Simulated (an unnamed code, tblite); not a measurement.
## A script for GePb₃Se₄ (GFN2-xTB)

These are simulated results from tblite 0.8.0, not measurements. The cell was built from a prototype and was relaxed with r2SCAN in plane waves (unnamed code). It may be hypothetical. All runs are without spin polarisation.

Space group Pm-3m (No. 221), cubic; conventional cell a = 6.070 Å, 27.95 Å³ an atom. Around Ge lie 6 Se at 3.03 Å; around Se lie 6 Pb at 3.03 Å; around Pb lie 6 Se at 3.03 Å; around Se lie 2 Ge at 3.03 Å and 4 Pb at 3.03 Å.

tblite solves periodic systems at the zone centre alone, so the script builds a cluster of 2×2×2 conventional cells (64 atoms), which folds in a coarse mesh of k points.

run.py reads:

```python
import json
from ase import Atoms
from ase.build import make_supercell
from ase.units import Bohr, GPa, Hartree
from tblite.interface import Calculator

atoms = Atoms(['Ge', 'Se', 'Pb', 'Se', 'Pb', 'Se', 'Pb', 'Se'],
              cell=[[6.06977431, 0.0, 0.0], [0.0, 6.06977431, 0.0], [0.0, 0.0, 6.06977431]],
              scaled_positions=[[0.0, 0.0, 0.0], [0.5, 0.5, 0.5], [0.5, 0.5, 0.0], [0.0, 0.0, 0.5], [0.5, 0.0, 0.5], [0.0, 0.5, 0.0], [0.0, 0.5, 0.5], [0.5, 0.0, 0.0]],
              pbc=True)
cluster = make_supercell(atoms, [[2, 0, 0], [0, 2, 0], [0, 0, 2]])
calc = Calculator('GFN2-xTB', cluster.numbers, cluster.positions / Bohr, lattice=cluster.cell[:] / Bohr, periodic=cluster.pbc)
calc.set('temperature', 0.02 / Hartree)
calc.set('max-iter', 150)
res = calc.singlepoint()
levels = res.get('orbital-energies') * Hartree
nv = round(res.get('orbital-occupations').sum() / 2)
cells = len(cluster) // len(atoms)
out = {'energy_per_cell': res.get('energy') * Hartree / cells, 'homo': levels[nv - 1], 'lumo': levels[nv],
       'stress': (-res.get('virial') * Hartree / cluster.get_volume() / GPa).tolist(), 'charges': res.get('charges')[:len(atoms)].tolist(), 'electrons': 2 * nv / cells}
json.dump(out, open('results.json', 'w'))
for key, value in out.items():
    print(key, value)
```

Command: `python run.py`.

Output:

```
------------------------------------------------------------
  cycle        total energy    energy error   density error
------------------------------------------------------------
      1     -174.1167459439  -1.7428956E+02   3.6760075E-01
      2     -155.5709609980   1.8545785E+01   3.1688301E-01
      3     -162.7799810276  -7.2090200E+00   4.2232209E-01
      4     -168.4010213879  -5.6210404E+00   2.8598062E-01
      5     -172.3408952010  -3.9398738E+00   1.9524630E-01
      6     -174.2567731621  -1.9158780E+00   1.3407713E-01
      7     -175.8683247951  -1.6115516E+00   2.4620087E-02
      8     -175.8769402927  -8.6154976E-03   7.0850055E-03
      9     -175.8809277499  -3.9874573E-03   4.1745448E-03
     10     -175.8820893454  -1.1615954E-03   1.7519214E-03
     11     -175.8820970035  -7.6581759E-06   1.2892530E-03
     12     -175.8821967083  -9.9704795E-05   1.0465730E-04
     13     -175.8821969647  -2.5636214E-07   4.9852268E-05
     14     -175.8821968250   1.3969958E-07   3.7414148E-05
     15     -175.8821965091   3.1593214E-07   7.3668247E-05
     16     -175.8821969634  -4.5432768E-07   1.2006916E-05
------------------------------------------------------------

energy_per_cell -598.249794548069
homo -8.729501035651401
lumo -7.363156005418977
stress [[1.5443902253688804, 3.857686030957224e-07, 3.8576858318253707e-07], [3.8576860309873504e-07, 1.5443902253689297, 3.857685650690109e-07], [3.8576858319665044e-07, 3.8576856507143593e-07, 1.544390225368728]]
charges [0.540304619530974, -0.7068710969355572, 0.6691543671694862, -0.6136352062701756, 0.6691543671695106, -0.6136352062702399, 0.6691543671694946, -0.6136352062702207]
electrons 40.0
```

The cycle table is in hartree for the whole cluster, and the lines after it are in eV (the energy for one cell). The printed stress is in GPa and positive in compression, and the pressure is its mean diagonal.

GFN2-xTB gives a gap of 1.37 eV. On the same cell, plane-wave PBE (unnamed code, 4×4×4 k points and the special points) gives a level spacing of 0.01 eV, too small to call a gap and r2SCAN a gap of 0.17 eV; on shared hosts these took about 17 and 32 core-seconds on the 8-atom cell. Spin-orbit coupling, left out in all these runs, can cut or reorder the gap by tenths of an eV, up to about 1 eV with Pb or Bi. It shows a gap where PBE has none, though the cluster may miss the k points where PBE's bands overlap. xTB was fitted to molecules, so gaps, charges and pressures of solids can be far off, and the gap also depends on the size of the cluster.

The same script was run on cells scaled at fixed shape and fractional coordinates:

```
volume (Å³/atom)  energy (meV/atom)  pressure (GPa, positive in compression)  gap (eV)
           24.60              103.0                                     8.54      0.84
           26.28               33.3                                     5.06      1.15
           27.95                0.0                                     1.54      1.37
           29.63               -5.1                                    -0.35      1.50
           31.31                4.5                                    -1.69      1.57
```

The pressure crosses zero near 29.3 Å³/atom, but the curve is too rough for a fit.

xTB was fitted mostly to molecules, and a small cluster samples few k points, so gaps, pressures and kinks along a curve can be far from a solid's.

Spin-orbit coupling is left out; in compounds of Pb, Bi, Tl or Hg it can lower a gap by up to about 1 eV, split its edges or invert the bands.
